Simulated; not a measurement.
The calculation used DFT PBE, scalar-relativistic, plane waves, PAW. Settings: cutoff 420 eV, Γ-centred meshes spaced at most about 0.3 Å⁻¹, and about 0.25 Å⁻¹ or finer for metals (2π included), Gaussian smearing. No spin polarisation.

Temperature and zero-point effects are left out.

Compare these two cells of SnGe5Te6, each relaxed at this level.

A.

```xyz
12
Lattice="4.3051 0.0000 0.0000 0.0000 4.3051 0.0000 0.0000 0.0000 18.2403" Properties=species:S:1:pos:R:3 pbc="T T T"
Sn    2.1526    2.1526    9.1202
Ge    0.0000    0.0000    0.0000
Ge    2.1526    2.1526    3.0056
Ge    0.0000    0.0000    6.0032
Ge    0.0000    0.0000   12.2371
Ge    2.1526    2.1526   15.2347
Te    0.0000    0.0000    3.0223
Te    2.1526    2.1526    5.9643
Te    0.0000    0.0000    9.1202
Te    2.1526    2.1526   12.2760
Te    0.0000    0.0000   15.2180
Te    2.1526    2.1526    0.0000
```

B.

```xyz
12
Lattice="4.2925 0.0000 0.0000 -2.1463 3.7174 0.0000 0.0000 0.0000 21.1020" Properties=species:S:1:pos:R:3 pbc="T T T"
Sn    0.0000    0.0000   10.5510
Ge    0.0000    2.4783   17.6642
Ge    2.1463    1.2391   14.2305
Ge    0.0000    2.4783    6.8715
Ge    2.1463    1.2391    3.4378
Ge    0.0000    0.0000    0.0000
Te    0.0000    0.0000   15.9454
Te    0.0000    2.4783   12.5245
Te    2.1463    1.2391    8.5775
Te    0.0000    0.0000    5.1566
Te    0.0000    2.4783    1.7199
Te    2.1463    1.2391   19.3821
```

Task: Which arrangement of the elements on these sites is preferred, and by what margin?

Result: B is lower, by 11 meV/atom. The two share one framework of sites and differ in which element sits where. A has Sn and Ge ordered on rock salt sites, space group P4/mmm (No. 123), 28.2 Å³/atom and no gap on its mesh; B has Sn and Ge ordered on rock salt sites, space group P-3m1 (No. 164), 28.1 Å³/atom and a gap of 0.24 eV. Counting Ge or Te atoms around Sn (for each partner element, those within 1.25 times its shortest distance or 1.15 times the sum of covalent radii, where it is the nearest in units of that sum or under 1.3), A and B both have Sn 6. Both come from invented guesses.

The k mesh leaves some 4 meV/atom of noise in the energy of each metallic cell. Spin–orbit coupling, which can matter for Te, is left out. Kohn–Sham gaps at this level usually fall short of measured ones. The missing spin–orbit coupling can work the other way here. The zero gap of P4/mmm may come from the functional, which often closes small gaps. Cells relaxed within their symmetry can be saddle points.
